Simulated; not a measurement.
**Dy₃GaS₂: rattling a relaxed structure**

It was reached by relaxing an invented guess, and it needn't be the stable form of this composition.

Computed with DFT PBE, scalar-relativistic, plane waves, PAW, and for the lanthanide a 4f-in-core norm-conserving potential. Settings: cutoff 630 eV, Γ-centred mesh 12×12×4 on the computed 6-atom cell, Gaussian smearing of 0.10 eV; no spin polarisation.

The cell below (6 atoms, space group P-3m1 (No. 164)) is relaxed within its symmetry.

```xyz
6
Lattice="3.8649 0.0000 0.0000 -1.9324 3.3471 0.0000 0.0000 0.0000 10.3965" Properties=species:S:1:pos:R:3 pbc="T T T"
Dy    1.9324    1.1157    8.4666
Dy    0.0000    2.2314    1.9299
Dy    0.0000    0.0000    5.1983
Ga    0.0000    0.0000    0.0000
S     1.9324    1.1157    3.5795
S     0.0000    2.2314    6.8170
```

For the test a repeat of it with 12 atoms (edges 3.86, 6.69, 10.40 Å) was strained at random (σ = 1.5 % a component), the atoms were moved at random (σ = 0.10 Å), and all was relaxed again on a coarse 6×4×2 mesh (in the run’s order of axes) with 0.20 eV smearing, with no symmetry imposed.

**Question.** Is the structure stable against such a distortion?

**Answer.** It returns, within 1 meV/atom of the unmoved cell on that mesh and with the same symmetry when read at 0.1 Å (C2/m at 0.01 Å, so small strains and shifts remain). No instability shows in this cell; modes of other wave vectors, which need another repeat, aren't tested.

The lanthanide is trivalent by construction, without f bands, f moments or other valences.

Wall-clock times, where recorded: PBE single point (12 atoms), 54 s; PBE cell relaxation (2 runs, 6 to 12 atoms), 2.9 to 9.8 min each. They ran on one thread of Arm Neoverse V2. Launch command: `dft run input.yaml --threads 1 --pin off --max-ram 2816MiB --backend cpu --events-out ev --progress --plain --runs-dir out`. The times give a sense of scale, and aren't a controlled comparison. The hosts were shared, and the program was a development build.
